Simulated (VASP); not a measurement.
# CaS in VASP: work function with LDA

Aim: the work function of CaS with LDA.

Program: VASP 6.6.1. These are calculated values, not measurements. Logs are shortened: lines on timing, memory, paths and dates and some standing lists are left out, and cuts for length are marked.

## Step 1: The slab as given

The cell holds a slab with vacuum, 12 atoms: a = 3.940 Å, b = 3.940 Å, c = 27.931 Å, α = 90.00°, β = 90.00°, γ = 90.00°.

The cell was built by a generator and needn't be a form met in nature.

## Step 2: Work function, LDA

INCAR

```
SYSTEM = CaS
PREC = Accurate ; ENCUT = 520
EDIFF = 1E-6 ; ISMEAR = 0
SIGMA = 0.03 ; LREAL = .FALSE.
LASPH = .TRUE. ; NELM = 60
ALGO = Normal ; ISIF = 2
LWAVE = .FALSE. ; LCHARG = .TRUE.
LDIPOL = .TRUE. ; IDIPOL = 3
DIPOL = 0.5 0.5 0.500 ; GGA = CA
LVHAR = .TRUE. ; LVACPOTAV = .TRUE.
KPAR = 4
```

KPOINTS

```
Automatic mesh
0
G
  7 7 1
  0 0 0
```

POSCAR

```
CaS                                     
1.0
    3.9402818100      0.0000000000      0.0000000000
    0.0000000000      3.9402818100      0.0000000000
    0.0000000000      0.0000000000     27.9310000000
  Ca              S             
     6     6
Direct
     0.0000000000000000    0.0000000000000000    0.2526887432271627
     0.5000000000000000    0.5000000000000000    0.3496564725080252
     1.0000000000000000    1.0000000000000000    0.4502161280747546
     0.5000000000000000    0.5000000000000000    0.5497838719252456
     0.0000000000000000    0.0000000000000000    0.6503435274919749
     0.5000000000000000    0.5000000000000000    0.7473112567728372
     0.5000000000000000    0.5000000000000000    0.2495034577824202
     0.0000000000000000    0.0000000000000000    0.3504810219147050
     0.5000000000000000    0.5000000000000000    0.4498835185180376
     0.0000000000000000    0.0000000000000000    0.5501164814819623
     0.5000000000000000    0.5000000000000000    0.6495189780852950
     1.0000000000000000    1.0000000000000000    0.7504965422175798
```

Potentials or basis: VASP PAW LDA potentials, release 64 (Ca_sv, S).

Run with:

```console
$ cat potpaw_LDA.64/Ca_sv/POTCAR potpaw_LDA.64/S/POTCAR > POTCAR
$ mpirun -np 4 vasp_std > vasp.out
```

OUTCAR:

```text
SYSTEM = CaS
   PREC = Accurate
   ENCUT = 520
   EDIFF = 1E-6
   ISMEAR = 0
   LREAL = .FALSE.
   LASPH = .TRUE.
   NELM = 60
   ISIF = 2
   GGA = CA

 ion  position               nearest neighbor table
   1  0.000  0.000  0.253-   8 2.73   7 2.79   7 2.79   7 2.79   7 2.79
   2  0.500  0.500  0.350-   8 2.79   8 2.79   8 2.79   8 2.79   7 2.80   9 2.80
   3  0.000  0.000  0.450-   8 2.79   9 2.79   9 2.79   9 2.79   9 2.79  10 2.79
   4  0.500  0.500  0.550-  11 2.79  10 2.79  10 2.79  10 2.79  10 2.79   9 2.79
   5  0.000  0.000  0.650-  11 2.79  11 2.79  11 2.79  11 2.79  12 2.80  10 2.80
   6  0.500  0.500  0.747-  11 2.73  12 2.79  12 2.79  12 2.79  12 2.79
   7  0.500  0.500  0.250-   1 2.79   1 2.79   1 2.79   1 2.79   2 2.80
   8  0.000  0.000  0.350-   1 2.73   3 2.79   2 2.79   2 2.79   2 2.79   2 2.79
   9  0.500  0.500  0.450-   3 2.79   3 2.79   3 2.79   3 2.79   4 2.79   2 2.80
  10  0.000  0.000  0.550-   4 2.79   4 2.79   4 2.79   4 2.79   3 2.79   5 2.80
  11  0.500  0.500  0.650-   6 2.73   4 2.79   5 2.79   5 2.79   5 2.79   5 2.79
  12  0.000  0.000  0.750-   6 2.79   6 2.79   6 2.79   6 2.79   5 2.80

  LATTYP: Found a simple tetragonal cell.
 ALAT       =     3.9402818100
 C/A-ratio  =     7.0885792811

  Lattice vectors:

 A1 = (   3.9402818100,   0.0000000000,   0.0000000000)
 A2 = (   0.0000000000,   3.9402818100,   0.0000000000)
 A3 = (   0.0000000000,   0.0000000000,  27.9310000000)

Analysis of symmetry for initial positions (statically):
=====================================================================
 Subroutine PRICEL returns:
 Original cell was already a primitive cell.

 Routine SETGRP: Setting up the symmetry group for a
 simple tetragonal supercell.

 Subroutine GETGRP returns: Found 16 space group operations
 (whereof  8 operations were pure point group operations)
 out of a pool of 16 trial point group operations.

The static configuration has the point symmetry C_4v.
 The point group associated with its full space group is D_4h.

Analysis of symmetry for dynamics (positions and initial velocities):
=====================================================================
 Subroutine PRICEL returns:
 Original cell was already a primitive cell.

 Routine SETGRP: Setting up the symmetry group for a
 simple tetragonal supercell.

 Subroutine GETGRP returns: Found 16 space group operations
 (whereof  8 operations were pure point group operations)
 out of a pool of 16 trial point group operations.

The dynamic configuration has the point symmetry C_4v.
 The point group associated with its full space group is D_4h.

 Subroutine INISYM returns: Found 16 space group operations
 (whereof  8 operations are pure point group operations),
 and found     1 'primitive' translations

----------------------------------------------------------------------------------------

                                     Primitive cell

  volume of cell :     433.6517

  direct lattice vectors                    reciprocal lattice vectors
     3.940281810  0.000000000  0.000000000     0.253788954  0.000000000  0.000000000
     0.000000000  3.940281810  0.000000000     0.000000000  0.253788954  0.000000000
     0.000000000  0.000000000 27.931000000     0.000000000  0.000000000  0.035802513

  length of vectors
     3.940281810  3.940281810 27.931000000     0.253788954  0.253788954  0.035802513

  position of ions in fractional coordinates (direct lattice)
     0.000000000  0.000000000  0.252688743
     0.500000000  0.500000000  0.349656473
     0.000000000  0.000000000  0.450216128
     0.500000000  0.500000000  0.549783872
     0.000000000  0.000000000  0.650343527
     0.500000000  0.500000000  0.747311257
     0.500000000  0.500000000  0.249503458
     0.000000000  0.000000000  0.350481022
     0.500000000  0.500000000  0.449883519
     0.000000000  0.000000000  0.550116481
     0.500000000  0.500000000  0.649518978
     0.000000000  0.000000000  0.750496542

  ion indices of the primitive-cell ions
   primitive index   ion index
                 1           1
                 2           2
                 3           3
                 4           4
                 5           5
                 6           6
                 7           7
                 8           8
                 9           9
                10          10
                11          11
                12          12

----------------------------------------------------------------------------------------

 KPOINTS: Automatic mesh

Automatic generation of k-mesh.
 Grid dimensions read from file:
 generate k-points for:    7    7    1

 Generating k-lattice:

  Cartesian coordinates                     Fractional coordinates (reciprocal lattice)
     0.036255565  0.000000000  0.000000000     0.142857143  0.000000000  0.000000000
     0.000000000  0.036255565  0.000000000     0.000000000  0.142857143  0.000000000
     0.000000000  0.000000000  0.035802513     0.000000000  0.000000000  1.000000000

  Length of vectors
     0.036255565  0.036255565  0.035802513

  Shift w.r.t. Gamma in fractional coordinates (k-lattice)
     0.000000000  0.000000000  0.000000000

 Subroutine IBZKPT returns following result:
 ===========================================

 Found     10 irreducible k-points:

 Following reciprocal coordinates:
            Coordinates               Weight
  0.000000  0.000000  0.000000      1.000000
  0.142857  0.000000  0.000000      4.000000
  0.285714  0.000000  0.000000      4.000000
  0.428571  0.000000  0.000000      4.000000
  0.142857  0.142857  0.000000      4.000000
  0.285714  0.142857  0.000000      8.000000
  0.428571  0.142857  0.000000      8.000000
  0.285714  0.285714  0.000000      4.000000
  0.428571  0.285714  0.000000      8.000000
  0.428571  0.428571  0.000000      4.000000
   k-points           NKPTS =     10   k-points in BZ     NKDIM =     10   number of bands    NBANDS=     57
   number of dos      NEDOS =    301   number of ions     NIONS =     12
   total plane-waves  NPLWV = 189000
   dimension x,y,z NGX =    30 NGY =   30 NGZ =  210
   dimension x,y,z NGXF=    60 NGYF=   60 NGZF=  420
   ions per type =               6   6
   NGX,Y,Z   is equivalent  to a cutoff of  12.66, 12.66, 12.50 a.u.
   NGXF,Y,Z  is equivalent  to a cutoff of  25.31, 25.31, 25.00 a.u.
 SYSTEM =  CaS
   PREC   = accura    normal or accurate (medium, high low for compatibility)
   ISTART =      0    job   : 0-new  1-cont  2-samecut
   ICHARG =      2    charge: 1-file 2-atom 10-const
   ISPIN  =      1    spin polarized calculation?
   LNONCOLLINEAR =      F non collinear calculations
   LSORBIT =      F    spin-orbit coupling
   LASPH  =      T    aspherical Exc in radial PAW
   ENCUT  =  520.0 eV  38.22 Ry    6.18 a.u.   7.33  7.33 51.93*2*pi/ulx,y,z
   NELM   =     60;   NELMIN=  2; NELMDL= -5     # of ELM steps
   EDIFF  = 0.1E-05   stopping-criterion for ELM
   LREAL  =      F    real-space projection
   EDIFFG = 0.1E-04   stopping-criterion for IOM
   NSW    =      0    number of steps for IOM
   IBRION =     -1    ionic relax: 0-MD 1-quasi-New 2-CG
   NFREE  =      0    steps in history (QN), initial steepest desc. (CG)
   ISIF   =      2    stress and relaxation
   ISYM   =      2    0-nonsym 1-usesym 2-fastsym
   POTIM  = 0.5000    time-step for ionic-motion
   TEBEG  =    0.0;   TEEND  =   0.0 temperature during run
   PSTRESS=    0.0 pullay stress
   NELECT =      96.0000    total number of electrons
   NUPDOWN=      -1.0000    fix difference up-down
   EMIN   =  10.00;   EMAX   =-10.00  energy-range for DOS
   EFERMI =   0.00;   METHOD = LEGACY
   ISMEAR =     0;   SIGMA  =   0.03  broadening in eV -4-tet -1-fermi 0-gaus
   EFERMI_NEDOS =   21; number of points for ismear=-14 and -15
   IALGO  =     38    algorithm
   IMIX   =      4    mixing-type and parameters
     AMIX     =   0.40;   BMIX     =  1.00
     AMIX_MAG =   1.60;   BMIX_MAG =  1.00
  volume/ion in A,a.u.               =      36.14       243.87
  Fermi-wavevector in a.u.,A,eV,Ry     =   0.990341  1.871474 13.344266  0.980776
  Thomas-Fermi vector in A             =   2.122005
   LORBIT       =      0    0 simple, 1 ext, 2 COOP (PROOUT), +10 PAW based schemes
   GGA     = CA    functional components
   LHFCALC =     F    Hartree Fock is set to
   AEXX    =    0.0000 exact exchange contribution
   IVDW    =     0    specifies the selected vdW correction
   LEPSILON=     F    determine dielectric tensor
   LRPA    =     F    only Hartree local field effects (RPA)
 non-spin polarized calculation
 Gauss-broadening in eV      SIGMA  =   0.03
  energy-cutoff  :      520.00
  volume of cell :      433.65
 maximum number of plane-waves:     11751
 NGX is ok and might be reduce to    30
   NGX = 15   NGY = 15   NGZ =103

 dipolmoment           0.000000      0.000000     -0.000000 electrons x Angstroem

 number of electron      96.0000001 magnetization

 dipolmoment           0.000000      0.000000      0.000000 electrons x Angstroem

 Free energy of the ion-electron system (eV)
  ---------------------------------------------------
  ext. energy  EPLUGINS =         0.00000000
  ---------------------------------------------------
  free energy    TOTEN  =       -67.48181479 eV

  energy without entropy =      -67.48181479  energy(sigma->0) =      -67.48181479

 E-fermi :  -0.0180     XC(G=0):  -6.4537

 val. band max:       -0.1827287807   @ k =   0.0000   0.0000   0.0000
 cond. band min:       1.8729153333   @ k =   0.0000   0.0000   0.0000
 fundamental gap:      2.0556441139
 Fermi energy:        -0.0179831733

 k-point     1 :       0.0000    0.0000    0.0000
  band No.  band energies     occupation
      1     -38.9919      2.00000
      2     -38.9919      2.00000
      3     -38.7056      2.00000
      4     -38.6942      2.00000
      5     -38.6592      2.00000
      6     -38.6590      2.00000
[... 49 lines left out ...]
     56       3.6364      0.00000
     57       3.9378      0.00000

 k-point     2 :       0.1429    0.0000    0.0000
  band No.  band energies     occupation
      1     -38.9908      2.00000
      2     -38.9908      2.00000
      3     -38.7038      2.00000
      4     -38.6935      2.00000
      5     -38.6582      2.00000
      6     -38.6580      2.00000
[... 49 lines left out ...]
     56       3.9753      0.00000
     57       4.0574      0.00000

 k-point     3 :       0.2857    0.0000    0.0000
  band No.  band energies     occupation
      1     -38.9883      2.00000
      2     -38.9883      2.00000
      3     -38.6994      2.00000
      4     -38.6922      2.00000
      5     -38.6560      2.00000
      6     -38.6559      2.00000
[... 354 lines left out ...]
      1     -38.9831      2.00000
      2     -38.9831      2.00000
      3     -38.6909      2.00000
      4     -38.6892      2.00000
      5     -38.6508      2.00000
      6     -38.6508      2.00000
[... 49 lines left out ...]
     56       4.9945      0.00000
     57       5.0875      0.00000

 k-point    10 :       0.4286    0.4286    0.0000
  band No.  band energies     occupation
      1     -38.9813      2.00000
      2     -38.9813      2.00000
      3     -38.6884      2.00000
      4     -38.6879      2.00000
      5     -38.6489      2.00000
      6     -38.6489      2.00000
[... 49 lines left out ...]
     56       4.9253      0.00000
     57       5.1866      0.00000

------------------------ aborting loop because EDIFF is reached ----------------------------------------

  FORCE on cell =-STRESS in cart. coord.  units (eV):
  Direction    XX          YY          ZZ          XY          YZ          ZX
  --------------------------------------------------------------------------------------
  -------------------------------------------------------------------------------------
  Total       -2.2640446     -2.2640446     -0.3398214      0.0000000      0.0000000      0.0000000
  in kB       -8.3647796     -8.3647796     -1.2555101      0.0000000      0.0000000      0.0000000
  external PRESSURE =      -5.9950231 kB  Pullay stress =       0.0000000 kB

 VOLUME and BASIS-vectors are now :
 -----------------------------------------------------------------------------
  energy-cutoff  :      520.00
  volume of cell :      433.65
      direct lattice vectors                 reciprocal lattice vectors
     3.940281810  0.000000000  0.000000000     0.253788954  0.000000000  0.000000000
     0.000000000  3.940281810  0.000000000     0.000000000  0.253788954  0.000000000
     0.000000000  0.000000000 27.931000000     0.000000000  0.000000000  0.035802513

 POSITION                                       TOTAL-FORCE (eV/Angst)
 -----------------------------------------------------------------------------------
      0.00000      0.00000      7.05785         0.000000     -0.000000      0.006338
      1.97014      1.97014      9.76625         0.000000      0.000000      0.002818
      0.00000      0.00000     12.57499         0.000000      0.000000      0.000235
      1.97014      1.97014     15.35601         0.000000     -0.000000     -0.000235
      0.00000      0.00000     18.16475         0.000000      0.000000     -0.002818
      1.97014      1.97014     20.87315         0.000000      0.000000     -0.006338
      1.97014      1.97014      6.96888         0.000000     -0.000000      0.005277
      0.00000      0.00000      9.78929         0.000000      0.000000      0.005810
      1.97014      1.97014     12.56570         0.000000      0.000000      0.003643
      0.00000      0.00000     15.36530         0.000000     -0.000000     -0.003643
      1.97014      1.97014     18.14171         0.000000     -0.000000     -0.005810
      0.00000      0.00000     20.96212         0.000000      0.000000     -0.005277
 -----------------------------------------------------------------------------------
    total drift:                                0.000000      0.000000      0.000000

  FREE ENERGIE OF THE ION-ELECTRON SYSTEM (eV)
  ---------------------------------------------------
  free  energy   TOTEN  =       -67.4818147941 eV

  energy  without entropy=      -67.4818147941  energy(sigma->0) =      -67.48181479

 vacuum level on the upper side and lower side of the slab         4.830         4.830
```

Run time: 2.6 min. Hardware: 4 MPI ranks of Intel Xeon Platinum 8488C (Sapphire Rapids), shared host; peak memory 0.46 GiB.

Results:

* Free energy: -67.4818 eV
* Largest force: 0.006 eV/Å
* Band gap on the k mesh: 2.06 eV, direct
* Ionisation potential of the upper face: 5.01 eV

Forces in eV/Å, atoms in the order of the input:
```
Ca   0.000  0.000  0.006
Ca   0.000  0.000  0.003
Ca   0.000  0.000  0.000
Ca   0.000  0.000  0.000
Ca   0.000  0.000 -0.003
Ca   0.000  0.000 -0.006
S    0.000  0.000  0.005
S    0.000  0.000  0.006
S    0.000  0.000  0.004
S    0.000  0.000 -0.004
S    0.000  0.000 -0.006
S    0.000  0.000 -0.005
```

Levels at points of the mesh, in eV from the valence-band top:
```
           k point  band 44  band 45  band 46  band 47  band 48  band 49  band 50  band 51  band 52  band 53
(0.00, 0.00, 0.00)    -0.28    -0.08    -0.08     0.00     0.00     2.06     2.26     2.60     3.06     3.49
```
